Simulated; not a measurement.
Level of theory: DFT PBE, scalar-relativistic, plane waves, PAW, and for the lanthanide a 4f-in-core norm-conserving potential. Cutoff 660 eV, Γ-centred meshes of about 0.25 Å⁻¹ or finer for metals and 0.3 Å⁻¹ for insulators (2π included), Gaussian smearing. No spin polarisation.

These are static total energies at zero pressure.

Two relaxed structures of Cs₃Pr:

A.

```
CELL_PARAMETERS angstrom
9.18164 0.00000 0.00000
-4.59082 7.95153 0.00000
0.00000 0.00000 3.96163
ATOMIC_POSITIONS crystal
Cs 0.50000 0.00000 0.50000
Cs 0.00000 0.50000 0.50000
Cs 0.50000 0.50000 0.50000
Pr 0.00000 0.00000 0.50000
```

B.

```
CELL_PARAMETERS angstrom
-3.33676 3.33676 6.93654
3.33676 -3.33676 6.93654
3.33676 3.33676 -6.93654
ATOMIC_POSITIONS crystal
Cs 0.75000 0.25000 0.50000
Cs 0.25000 0.75000 0.50000
Cs 0.50000 0.50000 0.00000
Pr 0.00000 0.00000 0.00000
```

Question: Which would you expect to be lower, and how large is the difference?

Answer: A is lower, by 42 meV/atom. A has space group P6/mmm (No. 191), 72.3 Å³/atom and no gap on its mesh; B has the TiAl3 (D0_22) type, space group I4/mmm (No. 139), 77.2 Å³/atom and no gap. Counting all near atoms (those within 1.25 times the shortest distance at each site; a plus sign parts nearer from farther groups), A has Cs 2+6, Pr 2+6 and B has Cs 12, Pr 12. The denser one is the lower, and pressure would at first widen the difference. Even the lower one lies +0.57 eV/atom against the reference forms of the elements (uncorrected), so neither is stable at this level. In A, around Cs lie 2 Cs at 3.96 Å, 2 Pr at 4.59 Å and 4 Cs at 4.59 Å; Pr is surrounded by 2 Pr at 3.96 Å and 6 Cs at 4.59 Å. In B, around Cs on a site of symmetry -4m2 lie 8 Cs at 4.72–4.81 Å and 4 Pr at 4.81 Å; Cs on a site of symmetry 4/mmm is surrounded by 4 Pr at 4.72 Å and 8 Cs at 4.81 Å; Pr is surrounded by 12 Cs at 4.72–4.81 Å. Both come from trial cells of a structure search, whose lowest cell (P6_3/mmc, 73.8 Å³/atom) lies 105 meV/atom below the lower of the two.

Cells relaxed within their symmetry can be saddle points. Some types were kept out of the candidates beforehand, so the set may lack a known form.

The lanthanide is trivalent by construction, without f bands, f moments or other valences.

Timing: 3 of the runs behind this (PBE cell relaxation; inputs of 4 to 8 atoms) took 3.2 to 7.2 min of wall time each, on one thread of Arm Neoverse V2. Launch command: `dft run input.yaml --threads 1 --pin off --max-ram 2816MiB --backend cpu --events-out ev --progress --plain --runs-dir out`. The hosts were shared, and the program was a development build.
